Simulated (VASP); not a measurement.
# GaPH2: single point with PBE+D3(BJ)

GaPH2, a slab with vacuum:

```
CELL_PARAMETERS angstrom
3.87787 0.00000 0.00000
-1.93893 3.35833 0.00000
0.00000 0.00000 32.00000
ATOMIC_POSITIONS crystal
Ga 0.33333 0.66667 0.51235
P 0.66667 0.33333 0.48789
H 0.33333 0.66667 0.56099
H 0.66667 0.33333 0.44346
```

The cell was built by a generator and needn't be a form met in nature.

- Program: VASP 6.6.1
- Task: single point
- Functional: PBE
- Dispersion: D3(BJ)
- Potentials or basis: VASP PAW PBE potentials, release 64 (Ga_d, P, H)
- Cutoff: 520 eV
- k mesh: 9 × 9 × 1
- Occupations: gaussian, width 0.02 eV
- Spin: no spin polarisation
- Dipole correction: yes
- Further INCAR settings: ALGO = Normal; EDIFF = 1e-06; NBANDS = 18

* Largest force: 0.039 eV/Å
* Band gap on the k mesh: 2.48 eV, direct
* Dispersion energy per atom: -0.090 eV

Forces in eV/Å, atoms in the order of the input:
```
Ga   0.000  0.000  0.031
P    0.000  0.000 -0.039
H    0.000  0.000 -0.025
H    0.000  0.000  0.034
```

Levels at points of the mesh, in eV from the valence-band top:
| k point | band 6 | band 7 | band 8 | band 9 | band 10 | band 11 | band 12 | band 13 | band 14 | band 15 |
| --- | --- | --- | --- | --- | --- | --- | --- | --- | --- | --- |
| (0.00, 0.00, 0.00) | -11.32 | -5.89 | -1.98 | 0.00 | 0.00 | 2.48 | 3.80 | 4.75 | 5.21 | 5.23 |

Run time: 2.4 min on 1 thread of Intel(R) Xeon(R) Platinum 8488C (Sapphire Rapids), on a shared host, peak memory 0.51 GiB.

As with any semilocal functional, this PBE gap is likely too small.
